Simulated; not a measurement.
PbO in the wurtzite structure at its r2SCAN geometry, run at 4 levels of theory. The cell comes from a prototype generator: it can be a known phase or a hypothetical one. Spin polarisation is off.

The LDA input:
```yaml
crystal:
  lattice:
    - [4.1968627715, 0.0, 0.0]
    - [-2.0984313858, 3.6345897763, 0.0]
    - [0.0, 0.0, 5.6222891698]
  atoms:
    - { symbol: Pb, position: [0.3333333333, 0.6666666667, -0.0195315528] }
    - { symbol: Pb, position: [0.6666666667, 0.3333333333, 0.4804684472] }
    - { symbol: O, position: [0.3333333333, 0.6666666667, 0.3945315528] }
    - { symbol: O, position: [0.6666666667, 0.3333333333, 0.8945315528] }
kpoints:
  mp_grid: { grid: [12, 12, 4] }
  band_path:
    path:
      - [0.0, 0.0, 0.0]
      - [0.5, 0.0, 0.0]
      - [0.3333333333, 0.3333333333, 0.0]
      - [0.0, 0.0, 0.5]
      - [0.5, 0.0, 0.5]
      - [0.3333333333, 0.3333333333, 0.5]
      - [0.0, -0.5, 0.40625]
    npoints: 1
hamiltonian:
  xc: lda
scf:
  occupations: { method: fixed }
  n_extra_bands: 5
output:
  forces: true
  stress: true
  eigenvalues: true
  write_density: true
  write_potential: true
  elf: true
  volumetric_format: npy
```

Main results, then, where recorded, the levels near the gap in eV from the Fermi energy (columns number the bands from 0), one row a point of the path (Γ, M, K, A, L, H, L–M (0.19)):
```
Crystal: 4 atoms, lattice volume = 85.762 Å³
Symmetry: 12 space group operations
Space group: P63mc (ITA 186)
```
```
Basis set: ecut = 420 eV, 1657 PW (Γ)
k-points: 57 of 576 (time reversal used)
SCF 1 converged in 8 iterations: F = -24313.682681 eV  dr2 = 2.05e-9
Free energy (F): -24313.682681 eV
Fermi energy:    7.348060 eV
--- Forces (eV/Å), atoms counted from 1 ---
  atom   1  Pb      0.00000      0.00000      0.03848
  atom   2  Pb      0.00000      0.00000      0.03848
  atom   3  O       0.00000      0.00000    -0.03848
  atom   4  O       0.00000      0.00000    -0.03848
--- Stress (GPa, compression-positive) ---
       -3.598582       0.000000       0.000000
        0.000000      -3.598582       0.000000
        0.000000       0.000000      -3.222209
  P = ⅓ Tr σ = -3.4731 GPa (-34.731 kbar)
```
```tsv
band_17	band_18	band_19	band_20	band_21	band_22
-2.144	-2.142	-2.142	3.751	4.590	4.590
-2.541	-0.967	-0.829	2.091	3.397	4.788
-2.993	-0.178	-0.178	3.161	4.075	4.075
-2.511	-1.577	-1.577	3.537	3.537	4.710
-2.649	-0.676	-0.676	1.829	1.829	4.750
-2.351	0.000	0.000	2.034	2.034	3.390
-2.452	-0.899	-0.540	1.745	2.064	4.528
```

With LDA the valence top lies at H and the conduction bottom at L–M (0.19 of the way from L), 1.75 eV higher; the smallest vertical gap, at H, is 2.03 eV.

Question: Another run on the same cell gave
```
Basis set: ecut = 500 eV, 2211 PW (Γ)
k-points: 57 of 576 (time reversal used)
SCF 1 converged in 8 iterations: F = -24977.658519 eV  dr2 = 4.92e-8
Free energy (F): -24977.658519 eV
Fermi energy:    7.622396 eV
--- Forces (eV/Å), atoms counted from 1 ---
  atom   1  Pb      0.00000      0.00000    -0.00073
  atom   2  Pb      0.00000      0.00000    -0.00073
  atom   3  O       0.00000      0.00000      0.00072
  atom   4  O       0.00000      0.00000      0.00072
--- Stress (GPa, compression-positive) ---
        0.005692       0.000000       0.000000
        0.000000       0.005692       0.000000
        0.000000       0.000000       0.010559
  P = ⅓ Tr σ = 0.0073 GPa (0.073 kbar)
```
```tsv
band_17	band_18	band_19	band_20	band_21	band_22
-2.319	-2.311	-2.311	4.040	4.964	4.964
-2.705	-1.021	-0.835	2.277	3.696	5.186
-3.148	-0.223	-0.223	3.369	4.441	4.441
-2.670	-1.689	-1.689	3.881	3.881	5.098
-2.803	-0.675	-0.675	2.042	2.042	5.119
-2.526	0.000	0.000	2.336	2.336	3.628
-2.621	-0.891	-0.549	1.955	2.284	4.892
```
Which level of theory and mesh gave it?

Answer: It is r2SCAN, on 12×12×4; the blocks that differ from the first input, but for the band path:
```yaml
hamiltonian:
  xc: r2scan
```
The r2SCAN gap is indirect, 1.95 eV (H to L–M (0.19 of the way from L)), below the direct gap of 2.34 eV at H. The mean stress is close to zero (0.01 GPa).

DDH-PBE0. Against the first input these blocks differ (the band path and keys that only write files left aside):
```yaml
crystal:
  host: atoms
kpoints:
  mp_grid: { grid: [6, 6, 4] }
hamiltonian:
  xc:
    exchange: pbe
    correlation: pbe
    exx: { coeff: inverse_dielectric }
```

```
ε∞ on k-mesh 6×6×4 of a primitive cell: xx 7.0182, yy 7.0182, zz 7.3694; 3/Tr ε∞, of that cell with its empty space = 0.14014882987308452
Basis set: ecut = 420 eV, 1657 PW (Γ)
k-points: 21 of 144 (time reversal used)
SCF 1 stopped early in 3 iterations: F = -24946.481047 eV  dr2 = 1.34e-4
SCF 2 stopped early in 7 iterations: F = -24946.556738 eV  dr2 = 2.09e-7
hybrid outer 1: dexx = +4.778e-3 eV, tail = 4.27e-6 eV
SCF 3 converged in 3 iterations: F = -24946.556694 eV  dr2 = 3.27e-9
hybrid outer 2: dexx = +6.019e-8 eV, tail = 8.40e-9 eV, Δε = 8.18e-4 eV, ΔF = 2.21e-3 eV/Å
Free energy (F): -24946.556694 eV
Fermi energy:    7.373491 eV
--- Forces (eV/Å), atoms counted from 1 ---
  atom   1  Pb      0.00000      0.00000    -0.00608
  atom   2  Pb      0.00000      0.00000    -0.00608
  atom   3  O       0.00000      0.00000      0.00611
  atom   4  O       0.00000      0.00000      0.00611
--- Stress (GPa, compression-positive) ---
        1.098731       0.000000       0.000000
        0.000000       1.098731       0.000000
        0.000000       0.000000       1.263252
  P = ⅓ Tr σ = 1.1536 GPa (11.536 kbar)
```
```tsv
band_17	band_18	band_19	band_20	band_21	band_22
-2.490	-2.487	-2.487	4.683	5.541	5.541
-2.894	-1.094	-0.868	2.883	4.278	5.787
-3.352	-0.246	-0.246	4.058	4.968	4.968
-2.860	-1.786	-1.786	4.449	4.449	5.664
-2.979	-0.702	-0.702	2.585	2.585	5.699
-2.692	0.000	0.000	2.810	2.810	4.293
-2.792	-0.934	-0.564	2.500	2.837	5.473
```

With DDH-PBE0 the valence top lies at H and the conduction bottom at L–M (0.19 of the way from L), 2.50 eV higher; the smallest vertical gap, at H, is 2.81 eV. At this geometry DDH-PBE0 finds +1.2 GPa, compression counted positive: its own equilibrium volume is larger. The stress of a hybrid is loosely converged here.

PBE0. Against the first input these blocks differ (the band path and keys that only write files left aside):
```yaml
kpoints:
  mp_grid: { grid: [6, 6, 4] }
hamiltonian:
  xc: pbe0
```

```
Basis set: ecut = 420 eV, 1657 PW (Γ)
k-points: 21 of 144 (time reversal used)
SCF 1 stopped early in 3 iterations: F = -24946.482559 eV  dr2 = 1.29e-4
SCF 2 stopped early in 7 iterations: F = -24946.685196 eV  dr2 = 3.77e-6
hybrid outer 1: dexx = +2.594e-2 eV, tail = 4.68e-5 eV
SCF 3 converged in 7 iterations: F = -24946.684948 eV  dr2 = 4.66e-10
hybrid outer 2: dexx = +1.906e-6 eV, tail = 1.87e-8 eV, Δε = 2.77e-3 eV, ΔF = 7.07e-3 eV/Å
Free energy (F): -24946.684948 eV
Fermi energy:    7.018633 eV
--- Forces (eV/Å), atoms counted from 1 ---
  atom   1  Pb      0.00000      0.00000      0.06017
  atom   2  Pb      0.00000      0.00000      0.06017
  atom   3  O       0.00000      0.00000    -0.06015
  atom   4  O       0.00000      0.00000    -0.06015
--- Stress (GPa, compression-positive) ---
        0.346154       0.000000       0.000000
        0.000000       0.346154       0.000000
        0.000000       0.000000      -0.056150
  P = ⅓ Tr σ = 0.2121 GPa (2.121 kbar)
```
```tsv
band_17	band_18	band_19	band_20	band_21	band_22
-2.747	-2.747	-2.746	5.383	6.250	6.250
-3.164	-1.184	-0.908	3.479	4.937	6.541
-3.632	-0.293	-0.293	4.715	5.658	5.658
-3.127	-1.935	-1.935	5.120	5.120	6.378
-3.233	-0.721	-0.721	3.164	3.164	6.394
-2.947	0.000	0.000	3.414	3.414	4.952
-3.050	-0.962	-0.584	3.078	3.427	6.166
```

PBE0 gives an indirect gap of 3.08 eV, from H to L–M (0.19 of the way from L); the least direct gap is 3.41 eV at H. The mean stress, +0.2 GPa, is small, and the program warns that its thresholds are loose for a hybrid's stress.

The hybrids run on coarser meshes, which limits their stresses and small splittings of levels.

Totals of different functionals can't be compared.

Spin-orbit coupling is left out; in compounds of Pb, Bi, Tl or Hg it can lower a gap by up to about 1 eV, split its edges or invert the bands.

The meshes of the hybrids are coarse, so their gaps aren't converged to the digits shown.

Run times: 8 timed runs behind this (inputs of 4 atoms) took 14 s to 7.6 min of wall time each (median 2.1 min), on 2 threads of Arm Neoverse N1. Of these: LDA single point, 14 s; PBE band structure, 19 s; r2SCAN single point, 34 s; r2SCAN relaxation, 67 s; PBE relaxation, 3 min; PBE0 single point, 4.2 min. Launch command: `dft run input.yaml --threads 2 --pin off --max-ram 2211MiB --backend cpu --events-out ev --progress --plain --runs-dir out`. The times give a sense of scale, and aren't a controlled comparison. The machines were shared, and the program was a development build.
